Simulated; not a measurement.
Ga2SbAs as one 8-atom ordering (P-4m2) on the zincblende lattice, relaxed with r2SCAN. Space group P-4m2 (No. 115), tetragonal; a = 4.181 Å, c = 11.758 Å in the conventional setting, 25.70 Å³ an atom. Around As lie 4 Ga at 2.50 Å; around Ga lie 4 As at 2.50 Å; around Ga lie 2 As at 2.50 Å and 2 Sb at 2.62 Å; around Sb lie 4 Ga at 2.62 Å; around Ga lie 4 Sb at 2.62 Å.

```
As Ga Sb
1.0
     4.18130    0.00000    0.00000
     0.00000    4.18130    0.00000
     0.00000    0.00000   11.75768
As Ga Sb
2 4 2
Direct
  0.50000 0.00000 0.11590
  0.00000 0.50000 0.88410
  0.50000 0.50000 0.00000
  0.00000 0.00000 0.76771
  0.50000 0.50000 0.50000
  0.00000 0.00000 0.23229
  0.50000 0.00000 0.63367
  0.00000 0.50000 0.36633
```

3 runs of a plane-wave code on this cell differ in the functional (and in the settings that go with it). Levels are in eV from each run's valence top; v1 is the last filled band, c1 the first empty one.

Run A, mean stress +2.4 GPa (compression positive):
```tsv
point	v2	v1	c1	c2
Γ	0.00	0.00	0.00	0.98
X	-0.81	-0.81	0.46	0.49
M	-2.64	-2.64	1.16	1.18
Z	-0.43	-0.43	0.91	1.06
```

Run B, mean stress 0.0 GPa (compression positive):
```tsv
point	v2	v1	c1	c2
Γ	0.00	0.00	0.42	1.21
X	-0.84	-0.84	0.76	0.79
M	-2.76	-2.76	1.40	1.42
Z	-0.44	-0.44	1.14	1.29
```

Run C, mean stress +0.4 GPa (compression positive):
```tsv
point	v2	v1	c1	c2
Γ	0.00	0.00	0.81	1.58
X	-0.87	-0.86	1.13	1.16
M	-2.87	-2.87	1.74	1.77
Z	-0.44	-0.44	1.50	1.61
```

Question: Match the runs to PBE, r2SCAN, HSE06.

Answer: A is PBE, B is r2SCAN, C is HSE06. In order of the gap: PBE 0, r2SCAN 0.42, HSE06 0.81 eV. The stress vanishes for r2SCAN, which relaxed the cell.

These are computed values for a spin-unpolarised cell that may be hypothetical; none is a measurement.

Spin-orbit coupling is left out, which matters wherever the heavy atoms make up the band edges.

The program warns that its thresholds are loose for a hybrid's stress.

The meshes of the hybrids are coarse, so their gaps aren't converged to the digits shown.

Wall-clock times with 8 atoms in the input: r2SCAN single point, 16 s; PBE band structure, 23 s; PBE relaxation, 37 s; r2SCAN relaxation, 49 s; HSE06 single point, 2.6 min. They ran on 4 threads of Arm Neoverse V2. Launch command: `dft run input.yaml --threads 4 --pin off --max-ram 6451MiB --backend cpu --events-out ev --progress --plain --runs-dir out`. This isn't a like-for-like benchmark. The hosts were shared, and the program was a development build.
